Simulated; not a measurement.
MgHgO₂, ordered on the zincblende lattice (R3m) with 4 atoms a cell, relaxed with r2SCAN, was run in a PAW code under altered settings. All numbers are computed, without spin polarisation but where a row says otherwise.

```xyz
4
Lattice="1.6819 0.9711 5.8572 -1.6819 0.9711 5.8572 0.0000 -1.9421 5.8572" Properties=species:S:1:pos:R:3 pbc="T T T"
Mg    1.6819    0.9711    5.8725
Hg    0.0000    0.0000    8.6437
O     0.0000    0.0000    6.4358
O     0.0000    0.0000   15.6557
```

The base run's other keys:
```yaml
kpoints:
  mp_grid: { grid: [4, 4, 4] }
hamiltonian:
  xc: hse06
scf:
  occupations: { method: fermi_dirac, width: 0.02 }
  n_extra_bands: 5
```

It takes 24 iterations with 1129 plane waves at 420 eV and 13 k points, and leaves a mean stress of -0.54 GPa. The gap over this mesh is 0.953 eV.

Outcomes, with energy and stress as changes against the base:
```tsv
setting	outcome	ΔF (meV/atom)	Δ mean stress (GPa)	gap on the mesh (eV)	iterations
PBE hybrid, exx coeff 0.3, unscreened	converged	–	-0.9	2.058	32
hamiltonian.xc: hf	converged	–	+0.4	8.499	45
scf.n_extra_bands: 5000	refused	–	–	–	–
hamiltonian.pseudopotentials: ultrasoft	refused	–	–	–	–
```
A dash marks a value that wasn't obtained or can't be compared. Stress is positive in compression.

- PBE hybrid, exx coeff 0.3, unscreened. That is 30 % exact exchange, at all ranges, against HSE06's 25 % screened at 0.208 1/Å. The mean stress moves by -0.9 GPa and the gap on the mesh by +1.105 eV (to 2.058). Totals of different functionals aren't comparable.
- hamiltonian.xc: hf. The mean stress moves by +0.4 GPa (single components by up to 1.1) and the gap on the mesh by +7.546 eV (to 8.499). It's another functional on the same cell, so totals aren't comparable.
- scf.n_extra_bands: 5000. The input is refused before any iteration. Error: inconsistent input (scf.n_extra_bands, basis.ecutwfc, kpoints): n_bands = 5021 exceeds the smallest per-k basis n_pw = 1115 (k-point 4, counted from 0 among those solved) — raise basis.ecutwfc or lower scf.n_extra_bands
- hamiltonian.pseudopotentials: ultrasoft. The input is refused before any iteration. Error: YAML parse error: line 15 column 29: unknown variant `uspp`, expected one of nc, nc_fr, paw, paw_fr, all_electron

Spin-orbit coupling is left out; in compounds of Pb, Bi, Tl or Hg it can lower a gap by up to about 1 eV, split its edges or invert the bands.

The stress of a hybrid is loosely converged in these runs.

The meshes of the hybrids are coarse, so their gaps aren't converged to the digits shown.
